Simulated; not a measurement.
## IrP2 in the CdI2-type structure

Computed with an electronic-structure code (plane waves, PAW, 420 eV cutoff): PBE, scalar-relativistic, no spin polarisation, Γ-centred 12×12×8 mesh, 0.05 eV Gaussian smearing; PAW files: the program's generated set soft_2.

```
Ir P
1.0
     3.31402    0.00000    0.00000
    -1.65701    2.87002    0.00000
     0.00000    0.00000    4.74610
Ir P
1 2
Direct
  0.00000 0.00000 0.00000
  0.33333 0.66667 0.31280
  0.66667 0.33333 0.68720
```

This is a trial structure made by placing the elements on a prototype's sites, so it needn't be the stable form.

The run above is the reference. The same cell was run again with other input settings; several of them aren't fit for production, so the rows show the settings' effect and aren't properties of the material.

```tsv
keys changed	outcome	ΔE (meV/atom)	P (GPa)	gap on the mesh (eV)	cell moment (μB)	largest force component (eV/Å)	SCF iterations	rough core-seconds	new warnings
none (reference)	converged	0.0	0.0	metal	–	0.000	–	–	–
scf.occupations.method: "gaussian" → "fermi_dirac"; scf.occupations.width: 0.05 → 0.005	converged	0.0	0.0	metal	–	0.012	7	5	–
scf.occupations.width: 0.05 → null; scf.occupations.method: "gaussian" → "tetrahedron_uncorrected"	converged	17.3	0.1	metal	–	0.031	7	5	band table not solved further
scf.initial_density.chi_scale: 0.1	converged	0.0	0.0	metal	–	0.000	7	6	–
scf.eigensolver.kind: "davidson"	converged	0.0	0.0	metal	–	0.000	7	5	–
```

These changes also left energy (to 0.1 meV/atom), pressure, gap, moment and forces as in the reference: basis.ecutrho_ratio: 4 → 6.

ΔE is the energy with the smearing extrapolated to zero. It is left out where the change alters the Hamiltonian or the spin treatment. The varied runs start from atomic densities (corrected by the program's trained start where that serves), with the default search for lower states unless a row changes it.

What happens with these changes: scf.occupations.width: 0.05 → null; scf.occupations.method: "gaussian" → "tetrahedron_uncorrected"; hamiltonian.hubbard: {"sites": [{"species": "Ir", "l": "d", "u_eff": 8.0}], "double_counting": "fll"}; scf.mixing.algorithm: "anderson"; scf.mixing.beta: 0.05?

outcome converged, P (GPa) -0.9, gap on the mesh (eV) metal, largest force component (eV/Å) 0.220, SCF iterations 14, rough core-seconds 12, new warnings band table not solved further; filled band counts differ across k points.

What happens with these changes: scf.occupations.method: "gaussian" → "fermi_dirac"; scf.occupations.width: 0.05 → 0.005; scf.initial_density.chi_scale: 0.3; crystal.symmetry: {"detect": false}?

outcome converged, ΔE (meV/atom) 0.0, P (GPa) 0.0, gap on the mesh (eV) metal, largest force component (eV/Å) 0.012, SCF iterations 7, rough core-seconds 40.

Changing scf.initial_density.chi_scale only steers the path to self-consistency, so the energy stays within 0.5 meV/atom.

Changing scf.eigensolver.kind only steers the path to self-consistency, so the energy stays within 0.5 meV/atom.

1 further run (cut off, refused for memory, with changed atoms or starts, or in doubt) is left out.

Of the reference: No spin–orbit coupling, a notable omission for heavy elements. The cell is a metal with an odd number of electrons, and spin polarisation wasn't tried.

Hardware for the timed runs behind this: 2 threads of Arm Neoverse V2. The hosts were shared, and the program was a development build.
